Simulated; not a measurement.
**¹⁹¹Ir nuclear quadrupole resonance in IrO2 under strain**

Cell: an entry of the Crystallography Open Database (COD), relaxed with PBE at fixed cell and then changed (z compressed by 1 %, ions relaxed).

```cif
data_structure
_symmetry_space_group_name_H-M 'P 1'
_symmetry_Int_Tables_number 1
_cell_length_a 4.4990
_cell_length_b 4.4990
_cell_length_c 3.1145
_cell_angle_alpha 90.000
_cell_angle_beta 90.000
_cell_angle_gamma 90.000
_cell_volume 63.04
loop_
_atom_site_label
_atom_site_type_symbol
_atom_site_fract_x
_atom_site_fract_y
_atom_site_fract_z
_atom_site_occupancy
Ir1 Ir 0.00000 0.00000 0.00000 1
Ir2 Ir 0.50000 0.50000 0.50000 1
O3 O 0.30703 0.30703 0.00000 1
O4 O 0.19297 0.80703 0.50000 1
O5 O 0.69297 0.69297 0.00000 1
O6 O 0.80703 0.19297 0.50000 1
```

Atom numbers follow the list; atoms alike are taken as one site, whose name carries the number of the first.

The numbers come from a DFT calculation (PBE, plane waves and PAW, scalar-relativistic, collinear spin, 420 eV cutoff, Γ-centred 10×10×15 k-points, Fermi–Dirac smearing 0.05 eV). Start moments as typed (μB): 1 on each Ir, none on the rest.

¹⁹¹Ir: I = 3/2, Q = 816.0 mb (year-2017 value). Static lattice, zero field.

(1) Predict the zero-field ¹⁹¹Ir lines of each site.

(2) And for Ir-193 (I = 3/2, Q = 751.0 mb) on Ir?

## Answers

(1) For I = 3/2 there is one line, ν = (|C_Q|/2)(1 + η²/3)^½.

```
site  atoms  V_zz (10²¹ V/m²)  C_Q (MHz)     η  line frequencies (MHz)
  Ir   1, 2            -14.01       -276  0.41                   142.1
```

(2) C_Q scales with Q to -254 MHz, with lines at 130.8 MHz.

The run finds no gap above 0.1 eV (a metal, or nearly one), so the gradients can move by 10 % or more with the k-mesh. Spin–orbit coupling is left out, which by the program's warning shifts gradients at and beside heavy atoms such as Ir by some per cent, and by up to a factor of two. Semilocal functionals can leave a metal where correlation in the d or f shell opens a gap in the real compound, and that would change the values at and beside Ir. At this changed cell the PBE pressure is 11 GPa. The start moments die out, and the run ends without spin.

Timing: the run behind this (6 atoms in its input) took 51 s (wall time) on one thread of Intel Xeon 6975P-C (Granite Rapids), with a peak memory of 0.96 GiB. Command: `dft run input.yaml --threads 1 --pin off --max-ram 3072MiB --backend cpu --events-out ev --progress --plain --runs-dir out`. The host was shared, so the time is rough. The program was a development build.
